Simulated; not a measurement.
Consider a crystal of BAs in space group Pnma (No. 62), with B on 4c; As on 4c. The guess for BAs was made by a generator: 4-connected net, two elements alternating.

Level of theory: DFT PBE, scalar-relativistic, plane waves, PAW. Cutoff 420 eV, Γ-centred mesh, Gaussian smearing, no spin polarisation.

Formation energies are uncorrected and refer to the elements' standard structures at the same level.

Task: Predict the relaxed structure.

Result:

Space group Pnma (No. 62). a = 6.635 Å, b = 3.439 Å, c = 5.712 Å, α = 90.00°, β = 90.00°, γ = 90.00°
| atom | site | symmetry | x | y | z |
| --- | --- | --- | --- | --- | --- |
| B | 4c | .m. | 0.1601 | 0.2500 | 0.5990 |
| As | 4c | .m. | 0.8368 | 0.2500 | 0.6084 |

B has 4 As at 2.04–2.15 Å; around As lie 4 B at 2.04–2.15 Å. Another local minimum with the same sites may exist.

Task: And its energy and gap?

Result: The formation energy is +0.216 eV/atom. The gap on the 6×10×6 mesh of the 8-atom cell is 0.44 eV. A positive value: parting into the elements would lower its energy.

The last run used Gaussian smearing of 0.02 eV. Kohn–Sham gaps at this level usually fall short of measured ones. The reference form of As is held partly by dispersion forces, which this level lacks. A structure relaxed within its symmetry needn't be a true minimum. Another cell of BAs relaxed alike, in Pmmn, lies 39 meV/atom lower, so this cell isn't the stable form at this level.

Wall times, where recorded: PBE single point (8 atoms), 14 s; PBE cell relaxation (3 runs, 8 to 12 atoms), 3.4 to 5 min each. They ran on one thread of Intel Xeon at 2.5 GHz (Skylake/Cascade Lake). Launch command: `dft run input.yaml --threads 1 --pin off --max-ram 2560MiB --backend cpu --events-out ev --progress --plain --runs-dir out`. This isn't a like-for-like benchmark. The hosts were shared, so the times are rough. The program was a development build.
